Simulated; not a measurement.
Exact exchange in ThP: computed gaps and pressures at one geometry

```yaml
crystal:
  lattice:
    - [0.00000, 2.91350, 2.91350]
    - [2.91350, 0.00000, 2.91350]
    - [2.91350, 2.91350, 0.00000]
  atoms:
    - { symbol: Th, position: [0.50000, 0.50000, 0.50000] }
    - { symbol: P, position: [0.00000, 0.00000, 0.00000] }
```

All runs: unnamed code, plane waves and PAW, scalar-relativistic (no spin–orbit coupling), 6×6×6 k-mesh, Gaussian smearing of 0.05 eV, no spin polarisation. Semilocal reference PBE: gap zero (metallic on this mesh), pressure 1.8 GPa. The hybrids carry no U.

Q: What gap and pressure does HSE06-type hybrid with an exact-exchange fraction of 0.3 give at this geometry?

A: Gap zero (metallic on this mesh), pressure 0.5 GPa.

Q: And the other functionals?

A: 
| functional | gap | pressure (GPa) | cutoff (eV) | core-seconds |
| --- | --- | --- | --- | --- |
| HSE06-type hybrid with an exact-exchange fraction of 0.2 | zero (metallic on this mesh) | 0.9 | 420 | 56 |
| r2SCAN0-type hybrid with an exact-exchange fraction of 0.15 | zero (metallic on this mesh) | 1.9 | 500 | 70 |
| HSE06-type hybrid with an exact-exchange fraction of 0.15 and a screening parameter of 0.1 Å⁻¹ | zero (metallic on this mesh) | 1.0 | 420 | 57 |
| HSE06-type hybrid with a screening parameter of 0.1 Å⁻¹ | zero (metallic on this mesh) | 0.5 | 420 | 59 |
| HSE06-type hybrid with an exact-exchange fraction of 0.3 | zero (metallic on this mesh) | 0.5 | 420 | 59 |
| HSE06-type hybrid with a screening parameter of 0.6 Å⁻¹ | zero (metallic on this mesh) | 1.3 | 420 | 59 |
| HSE06 | zero (metallic on this mesh) | 0.7 | 420 | 59 |

On shared hosts the hybrid runs at the reference's cutoff took roughly 37 to 39 times the core time of the semilocal one on the same mesh, with some more bands.

Caveats: core times come from shared hosts and scatter; exact exchange suits metals badly: it thins the states at the Fermi level; filled bands differ between k-points; gaps are read on a coarse mesh; stress loosely converged; the cell was built from a structure type's sites at the measured volume; the mesh of this hybrid run is coarse for a metal.

Hardware for the timed runs behind this: 4 threads of Arm Neoverse V1. The machines were shared, and the program was a development build.
